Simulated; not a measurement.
Crystal: TiSe.

```
Ti Se
1.0
     3.40340    0.00000    0.00000
     0.00000    3.40340    0.00000
     0.00000    0.00000    3.40340
Ti Se
1 1
Cartesian
  0.0000 0.0000 0.0000
  1.7017 1.7017 1.7017
```

The cell comes from a database or a generator and needn't be the stable form of this composition.

- Program: an electronic-structure code
- Task: relaxation of cell and atoms
- Functional: HSEsol
- Potentials or basis: built-in PAW
- Cutoff: 420 eV (not typed: the program's choice for these potentials)
- k mesh: 4 × 4 × 4
- Occupations: fermi-dirac, width 0.05 eV
- Spin: no spin polarisation

At the start: volume 19.71 Å³/atom.

How do energy, volume and symmetry change on relaxing?

It ends after 6 steps and the volume is 15.69 Å³/atom (-20.4 %); space group Pm-3m (No. 221, to 0.05 Å).

The path:
```tsv
step	energy change (eV)	largest force (eV/Å)	volume (Å³)
1	0.0000	0.0000	39.42
2	-0.5074	0.0000	33.93
3	-0.5635	0.0000	30.12
4	-0.5843	0.0000	31.48
5	-0.5845	0.0000	31.37
6	-0.5826	0.0000	31.37
```

Final structure:
```cif
data_structure
_symmetry_space_group_name_H-M 'P 1'
_symmetry_Int_Tables_number 1
_cell_length_a 3.1539
_cell_length_b 3.1539
_cell_length_c 3.1539
_cell_angle_alpha 90.000
_cell_angle_beta 90.000
_cell_angle_gamma 90.000
_cell_volume 31.37
loop_
_atom_site_label
_atom_site_type_symbol
_atom_site_fract_x
_atom_site_fract_y
_atom_site_fract_z
_atom_site_occupancy
Ti1 Ti 0.00000 0.00000 0.00000 1
Se1 Se 0.50000 0.50000 0.50000 1
```

Caveat: the k mesh is coarse (spacing up to 0.46 Å⁻¹), so the values aren't converged, least of all with exact exchange; the volume moved by over 15 %; the plane-wave basis is chosen anew once the cell has moved, so the energies of steps on either side of that aren't comparable; the PAW data sets come from PBE, with cores solved anew for the run's functional, which leaves a small shift of forces and pressure.

The HSEsol cell relaxation behind this (2 atoms in its input) took 47 s on one NVIDIA H100 GPU, with 2 threads of AMD EPYC 7R13 (Zen 3). The host was shared, so the time is rough. The program was a development build.
